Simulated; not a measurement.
A relaxed 1×1 slab of 3 planes, cut along (11-20) from a hcp crystal of one element, has a cell area of 25.68 Å² and a bulk spacing of 1.504 Å between its first planes. All-electron LAPW (PBE, scalar-relativistic, no spin polarisation) gives γ = 0.30 J/m², Φ = 4.68 eV and a change of the outer spacing of -10.6 %. The hcp structure needn't be the element's own.

Question: Which element is it?

Answer: Ge. This is the case that was computed; others weren't tested.

Timing: 3 timed runs behind this (inputs of 4 to 6 atoms) took 70 s to 7.8 min of wall time each, on 2 threads of Arm Neoverse V1. The hosts were shared, and the program was a development build.
